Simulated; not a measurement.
## Structure search for TlRuS3

All numbers below come from DFT PBE, scalar-relativistic, plane waves, PAW. All cells share a 420 eV cutoff and Γ-centred k meshes spaced at most about 0.3 Å⁻¹ (about 0.25 or finer for metals, 2π included). No spin polarisation.

The zero of energy is the elements' standard structures at the same level; no fitted shifts are applied.

These are static total energies at zero pressure. The comparison covers the computed candidates alone. These runs have no spin–orbit coupling, which can matter for Tl. In R3m, Pm-3m an odd number of electrons in the primitive cell allows no gap without spin; a larger cell or a magnetic state could open one. The reference form of S is held partly by dispersion forces, which this level lacks.

Invented guesses were relaxed alike, and ends that match in structure were merged. ΔE counts from the first row. Coordination counts S atoms around Ru and Tl (those within 1.25 times the shortest such distance or 1.15 times the sum of covalent radii, 1.27 where that leaves under three; a plus sign parts nearer from farther groups; the shortest distance is added where it exceeds 1.18 times the sum of covalent radii). The ends were matched against large subsets of the Crystallography Open Database and the Materials Project, so a missing match doesn't prove that a structure is unreported.

| # | reached from | type and space group | atoms | Å³/atom | coordination | ΔE (meV/atom) | gap on mesh (eV) | in databases |
| --- | --- | --- | --- | --- | --- | --- | --- | --- |
| 1 | perovskite family, AX3 layers stacked AB | hexagonal perovskite (2H), P6_3/mmc (No. 194) | 10 | 22.3 | Tl 12 from 3.4 Å, Ru 6 | 0 | 0.00 | no match |
| 2 | perovskite family, tilts a0a0a0, polar shift along [111] | R3m (No. 160) | 5 | 21.2 | Tl 12 from 3.2 Å, Ru 3+3 | 159 | 0.00 | no match |
| 3 | perovskite family, tilts a0a0a0 | cubic perovskite, Pm-3m (No. 221) | 5 | 21.0 | Tl 12 from 3.3 Å, Ru 6 | 297 | 0.00 | no match |

The lowest: Space group P6_3/mmc (No. 194), hexagonal, a = 6.723 Å, c = 5.689 Å. Tl is surrounded by 12 S at 3.36–3.47 Å; Ru has 6 S at 2.36 Å and 2 Ru at 2.84 Å; around S lie 2 Ru at 2.36 Å, 8 S at 3.27–3.46 Å and 4 Tl at 3.36–3.47 Å. Its energy over the elements is −0.15 eV/atom. It lies below the elements, which doesn't yet make it stable against other compounds or structures. An observed structure of this formula, if there is one, may be missing.

```
Tl Ru S
1.0
     6.72300    0.00000    0.00000
    -3.36150    5.82229    0.00000
     0.00000    0.00000    5.68918
Tl Ru S
2 2 6
Direct
  0.33333 0.66667 0.75000
  0.66667 0.33333 0.25000
  0.00000 0.00000 0.00000
  0.00000 0.00000 0.50000
  0.83806 0.67612 0.75000
  0.32388 0.16194 0.75000
  0.83806 0.16194 0.75000
  0.16194 0.32388 0.25000
  0.67612 0.83806 0.25000
  0.16194 0.83806 0.25000
```

The second: Space group R3m (No. 160), trigonal, a = 6.609 Å, c = 8.389 Å. Tl has 9 S at 3.22–3.31 Å, 3 S at 3.55 Å, 1 Ru at 3.56 Å and 3 Ru at 3.89 Å; Ru has 3 S at 2.22 Å, 3 S at 2.71 Å, 1 Tl at 3.56 Å and 3 Tl at 3.89 Å; S is surrounded by 1 Ru at 2.22 Å, 1 Ru at 2.71 Å, 2 S at 2.96 Å, 3 Tl at 3.22–3.31 Å, 4 S at 3.40 Å and 1 Tl at 3.55 Å. Counting S atoms around Ru and Tl, the first has Tl 12 from 3.4 Å, Ru 6 and the second has Tl 12 from 3.2 Å, Ru 3+3. Cells relaxed within their symmetry can be saddle points.

```cif
data_structure
_symmetry_space_group_name_H-M 'P 1'
_symmetry_Int_Tables_number 1
_cell_length_a 4.7308
_cell_length_b 4.7308
_cell_length_c 4.7308
_cell_angle_alpha 88.619
_cell_angle_beta 88.619
_cell_angle_gamma 88.619
_cell_volume 105.79
loop_
_atom_site_label
_atom_site_type_symbol
_atom_site_fract_x
_atom_site_fract_y
_atom_site_fract_z
_atom_site_occupancy
Tl1 Tl 0.49830 0.49830 0.49830 1
Ru1 Ru 0.92284 0.92284 0.92284 1
S1 S 0.02348 0.47207 0.02348 1
S2 S 0.47207 0.02348 0.02348 1
S3 S 0.02348 0.02348 0.47207 1
```

Some types were kept out of the candidates beforehand, so the set may lack a known form.
